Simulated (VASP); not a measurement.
Input of a VASP 6.6.1 run:

The input INCAR:

```
SYSTEM = BaPbO3
PREC = Accurate
ENCUT = 520
EDIFF = 1E-7
ISMEAR = 0
SIGMA = 0.05
LREAL = .False.
LASPH = .True.
NELM = 100
ALGO = Normal
ISIF = 2
LWAVE = .False.
LCHARG = .False.
GGA = PS
NBANDS = 29
```

The input KPOINTS:

```
regular mesh
0
Gamma
  4 4 4
  0 0 0
```

The input POSCAR:

```
BaPbO3
1.0
    4.2635354766      0.0000000000      0.0000000000
    0.0000000000      4.2635354766      0.0000000000
    0.0000000000      0.0000000000      4.2635354766
Ba Pb O
1 1 3
Direct
    0.0000000000      0.0000000000      0.0000000000
    0.5000000000      0.5000000000      0.5000000000
    0.5000000000      0.5000000000      0.0000000000
    0.5000000000      0.0000000000      0.5000000000
    0.0000000000      0.5000000000      0.5000000000
```

Potentials or basis: VASP PAW PBE potentials, release 64 (Ba_sv, Pb_d, O).

The run is started by

```sh
$ cat potpaw_PBE.64/Ba_sv/POTCAR potpaw_PBE.64/Pb_d/POTCAR potpaw_PBE.64/O/POTCAR > POTCAR
$ mpirun -np 1 vasp_std > vasp.out
```

(1) Predict the band gap on the k mesh.

(2) What does it give for the pressure?

## Answers

(1) none (metal or under the smearing width).

(2) 2.3 GPa.

Caveat: the k mesh is coarse (spacing up to 0.37 Å⁻¹), so the values aren't converged; the PAW data sets were made with another functional, which shifts forces and pressure a little.

Cost: the PBEsol single point behind this (5 atoms in its input) took 34 s of wall time on one MPI rank of Intel Xeon Platinum 8375C (Ice Lake). The host was shared with other jobs.
